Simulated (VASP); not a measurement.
# BeTe: convergence, band structure

BeTe, F-43m (no. 216), 2 atoms in the cell. R2SCAN; PAW potentials Te, Be (PBE set). VASP 6.6.1.

Wanted: band energies at the path's corners within 0.02 eV; smallest gap over path and mesh within 0.01 eV.

What the run is for: bands; Route: KPOINTS_OPT.

Caution: the series after EDIFF ran at its loose choice, so their scatter is partly unfinished convergence.

Band energies at the path's corners: the two highest filled and two next bands alone, counted from the valence top.

POSCAR:
```
BeTe
1.0
    0.0000000000      2.7700000000      2.7700000000
    2.7700000000      0.0000000000      2.7700000000
    2.7700000000      2.7700000000      0.0000000000
Te Be
1 1
Direct
    0.7500000000      0.7500000000      0.7500000000
    0.0000000000      0.0000000000      0.0000000000
```

The series start from Plane-wave cutoff (eV): 290; k-point mesh: 6 × 6 × 6; Electronic threshold (eV): 1e-6; Precision mode (PREC): Accurate; Bands in all (NBANDS): 16; Aspherical gradient terms in the spheres (LASPH): yes. Each series keeps the choices made before it, and each single choice may use up half of a tolerance.

## Plane-wave cutoff (eV)

| Plane-wave cutoff (eV) | Band energies at the path's corners, largest deviation (eV) | Smallest gap over path and mesh (eV) | Time (s) |
|---|---|---|---|
| 200 | 0.014 | 2.207 | 45 |
| 250 | 0.003 | 2.205 | 59 |
| 290 | 0.001 | 2.205 | 73 |
| 320 | 0.003 | 2.204 | 86 |
| 400 | 0.003 | 2.205 | 128 |
| 500 (reference) | 0.000 | 2.206 | 173 |

Chosen: 250, the loosest value from which every tighter one stays within half of the tolerance.

## k-point mesh

| k-point mesh | Band energies at the path's corners, largest deviation (eV) | Smallest gap over path and mesh (eV) |
|---|---|---|
| 2 × 2 × 2 | 0.101 | 2.115 |
| 3 × 3 × 3 | 0.029 | 2.181 |
| 4 × 4 × 4 | 0.009 | 2.198 |
| 5 × 5 × 5 | 0.003 | 2.204 |
| 6 × 6 × 6 | 0.001 | 2.205 |
| 7 × 7 × 7 | 0.000 | 2.206 |
| 9 × 9 × 9 (reference) | 0.000 | 2.206 |

Chosen: 5 × 5 × 5.

## Electronic threshold (eV)

| Electronic threshold (eV) | Band energies at the path's corners, largest deviation (eV) | Smallest gap over path and mesh (eV) |
|---|---|---|
| 0.001 | 0.005 | 2.199 |
| 0.0001 | 0.005 | 2.199 |
| 1e-5 | 0.000 | 2.204 |
| 1e-6 | 0.000 | 2.204 |
| 1e-7 (reference) | 0.000 | 2.204 |

Chosen: 0.001.

## Precision mode (PREC)

| Precision mode (PREC) | Band energies at the path's corners, largest deviation (eV) | Smallest gap over path and mesh (eV) | Time (s) |
|---|---|---|---|
| SingleN | 0.004 | 2.198 | 13 |
| Normal | 0.001 | 2.198 | 13 |
| Accurate (reference) | 0.000 | 2.199 | 24 |

Chosen: SingleN.

## Bands in all (NBANDS)

| Bands in all (NBANDS) | Band energies at the path's corners, largest deviation (eV) | Smallest gap over path and mesh (eV) | Time (s) |
|---|---|---|---|
| 6 | 0.008 | 2.204 | 7.2 |
| 7 | 0.004 | 2.200 | 8.2 |
| 8 | 0.005 | 2.197 | 9.2 |
| 10 | 0.003 | 2.198 | 10 |
| 16 | 0.003 | 2.198 | 13 |
| 26 (reference) | 0.000 | 2.197 | 17 |

Chosen: 7.

All of these runs have EDIFF = 0.001, as chosen above, so part of the differences may be unfinished self-consistency or another electronic state.

## Aspherical gradient terms in the spheres (LASPH)

| Aspherical gradient terms in the spheres (LASPH) | Band energies at the path's corners, largest deviation (eV) | Smallest gap over path and mesh (eV) | Time (s) |
|---|---|---|---|
| no | 0.004 | 2.202 | 4.2 |
| yes (reference) | 0.000 | 2.200 | 8.2 |

Chosen: no.

## All choices together

| Input | Band energies at the path's corners, largest deviation (eV) | Smallest gap over path and mesh (eV) | Time (s) |
|---|---|---|---|
| the program's defaults (naive) | 0.007 | 2.201 | 14 |
| chosen settings | 0.007 | 2.202 | 4.2 |
| reference settings throughout | 0.000 | 2.207 | 700 |

The tolerance is met.

## The input

INCAR:
```
METAGGA = R2SCAN
ISMEAR = 0
SIGMA = 0.03
LWAVE = False
LCHARG = False
NBANDS = 7
PREC = SingleN
LASPH = False
LREAL = False
ALGO = Normal
EDIFF = 0.001
NELM = 120
GGA_COMPAT = False
ENCUT = 250
EFERMI = MIDGAP
LMIXTAU = True
```

KPOINTS:
```
Automatic mesh
0
Gamma
  5 5 5
  0 0 0
```

KPOINTS_OPT:
```
path GXWKGLUWLK,UX
5
line-mode
reciprocal
 0.0000000000  0.0000000000  0.0000000000  G
 0.5000000000  0.0000000000  0.5000000000  X

 0.5000000000  0.0000000000  0.5000000000  X
 0.5000000000  0.2500000000  0.7500000000  W

 0.5000000000  0.2500000000  0.7500000000  W
 0.3750000000  0.3750000000  0.7500000000  K

 0.3750000000  0.3750000000  0.7500000000  K
 0.0000000000  0.0000000000  0.0000000000  G

 0.0000000000  0.0000000000  0.0000000000  G
 0.5000000000  0.5000000000  0.5000000000  L

 0.5000000000  0.5000000000  0.5000000000  L
 0.6250000000  0.2500000000  0.6250000000  U

 0.6250000000  0.2500000000  0.6250000000  U
 0.5000000000  0.2500000000  0.7500000000  W

 0.5000000000  0.2500000000  0.7500000000  W
 0.5000000000  0.5000000000  0.5000000000  L

 0.5000000000  0.5000000000  0.5000000000  L
 0.3750000000  0.3750000000  0.7500000000  K

 0.6250000000  0.2500000000  0.6250000000  U
 0.5000000000  0.0000000000  0.5000000000  X
```

Commands:
```
cat potpaw_PBE.64/Te/POTCAR potpaw_PBE.64/Be/POTCAR > POTCAR
mpirun -np 1 vasp_std > vasp.out
```

The naive input happens to agree within the tolerance here, in 14 s.

Limits: r2SCAN gaps are mostly well below measured ones; spin-orbit coupling is off, though it shifts bands of the heavy elements by a tenth of an eV or more; 5 points a segment give these numbers, but are too few to draw the bands.

The chosen input took VASP 6.6.1 4.2 s on 1 core (AMD EPYC 9R45 (Zen 5)), a shared host.

## An input that fails: damping step far too long

It ends without the result that was asked for.

Changes against the starting input:
```
- ALGO = Normal
- NELM = 120
+ ALGO = Damped
+ NELM = 98
+ TIME = 2.0
```
